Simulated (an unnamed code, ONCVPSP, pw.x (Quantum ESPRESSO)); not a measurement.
**pw.x on bcc Si: one setting changed**

Potential: optimised norm-conserving Vanderbilt (ONCV), ONCVPSP 4.0.1.1 (patched build), PBE; core [Ne], reference 3s2 3p2; waves: 3s: rc 1.80 bohr, ncon 5, nbas 8, qcut 3 1/bohr, 2 projectors, debl 3.8 Ha; 3p: rc 2.00 bohr, ncon 3, nbas 7, qcut 3.3 1/bohr, 2 projectors, debl 3.5 Ha; d scattering state at 0.16 Ha: rc 1.55 bohr, ncon 4, nbas 8, qcut 7.3 1/bohr, 2 projectors, debl 0.4 Ha; local part: polynomial inside 1.40 bohr (lpopt 5, dvloc0 3 Ha); core correction: none.

The reference run (k-mesh 15³, cutoffs 100/400 Ry, Fermi–Dirac 0.01 Ry, mixing_beta 0.4, conv_thr 1e-9, no spin) gives 0.93 GPa at 14.593 Å³/atom, where all-electron LAPW gives 0.35 GPa. This run, with its own iteration cap, changes ecutwfc (ecutrho with it) to 5, a wrong or extreme entry chosen on purpose.

```
&control
  calculation='scf', prefix='x', pseudo_dir='./', outdir='./tmp', tstress=.true., disk_io='none'
/
&system
  ibrav=0, nat=1, ntyp=1, ecutwfc=5, ecutrho=20, nbnd=9,
  occupations='smearing', smearing='fd', degauss=0.01
/
&electrons
  conv_thr=1e-09, mixing_beta=0.4, electron_maxstep=70
/
ATOMIC_SPECIES
Si 1.0 Si.UPF
CELL_PARAMETERS angstrom
  -1.53943562 1.53943562 1.53943562
  1.53943562 -1.53943562 1.53943562
  1.53943562 1.53943562 -1.53943562
ATOMIC_POSITIONS crystal
Si 0.0000 0.0000 0.0000
K_POINTS automatic
15 15 15 0 0 0
```

```bash
pw.x < Si.scf.in > Si.scf.out
```

Q: How does the run end?

A: It stops with "cdiaghg: S matrix not positive definite". For a norm-conserving file S is the identity; the message here most likely means that the Davidson subspace became linearly dependent in so small a basis.

```
Message from routine setup:
     using ibrav=0 with symmetry is DISCOURAGED, use correct ibrav instead
     lattice parameter (alat)  =       5.0387  a.u.
     unit-cell volume          =      98.4784 (a.u.)^3
     number of electrons       =         4.00
     number of Kohn-Sham states=            9
     kinetic-energy cutoff     =       5.0000  Ry
     charge density cutoff     =      20.0000  Ry
     scf convergence threshold =      1.0E-09
     Exchange-correlation= PBE
     number of k points=   120  Fermi-Dirac smearing, width (Ry)=  0.0100
     iteration #  1     ecut=     5.00 Ry     beta= 0.40
     Error in routine cdiaghg (32):
     S matrix not positive definite
```

The run took about 0.1 s on one core of a shared host (Neoverse-N1, 64 threads, 124 GiB, load 57).

Quantum ESPRESSO was version 7.5.
